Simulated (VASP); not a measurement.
# Li₂: harmonic vibrations of a molecule

Li₂, molecule in box, 2 atoms in the cell. PBE, harmonic vibrations; PAW potentials Li_sv (PBE set).

## Input

INCAR.step1:
```
SYSTEM = Li
PREC = Accurate
ENCUT = 800
EDIFF = 1E-8
ISMEAR = 0
SIGMA = 0.01
ISYM = 0
LREAL = .FALSE.
LASPH = .TRUE.
NELM = 100
ALGO = Normal
LWAVE = .FALSE.
LCHARG = .FALSE.
IBRION = 2
NSW = 150
ISIF = 2
EDIFFG = -0.002
POTIM = 0.5
```

INCAR.step2, as INCAR.step1 but for:
```
- IBRION = 2
- NSW = 150
- ISIF = 2
- EDIFFG = -0.002
- POTIM = 0.5
+ IBRION = 5
+ NFREE = 4
+ POTIM = 0.015
+ NSW = 1
```

KPOINTS:
```
k-points
0
Gamma
  1 1 1
```

POSCAR.step1:
```
Li
1.0
    9.0000000000      0.0000000000      0.0000000000
    0.0000000000      9.0000000000      0.0000000000
    0.0000000000      0.0000000000     12.0000000000
Li
2
Direct
    0.5014444400      0.5023333300      0.3914625000
    0.5014444400      0.5023333300      0.6142041700
```

Commands (each step's output is kept before the next begins):
```
cat potpaw_PBE.64/Li_sv/POTCAR > POTCAR
cp INCAR.step1 INCAR
cp POSCAR.step1 POSCAR
mpirun -np 4 vasp_gam > vasp.out
cp CONTCAR POSCAR
cp INCAR.step2 INCAR
mpirun -np 4 vasp_gam > vasp.out
```

## Result

- Vibrations (cm⁻¹; a negative value is imaginary): 327
- Zero-point energy (eV): 0.020
- Translations and rotations, which should read zero (cm⁻¹): -66, -46, -2, 0, 2
- Vibrational entropy at 298 K (meV/K): 0.055
- Displaced cells: 24
- Ionic steps, all stages: 30
- Electronic steps, all stages: 380

VASP 6.6.1 took 617 s on 4 cores (AMD EPYC 7R13 (Zen 3)), a shared host.
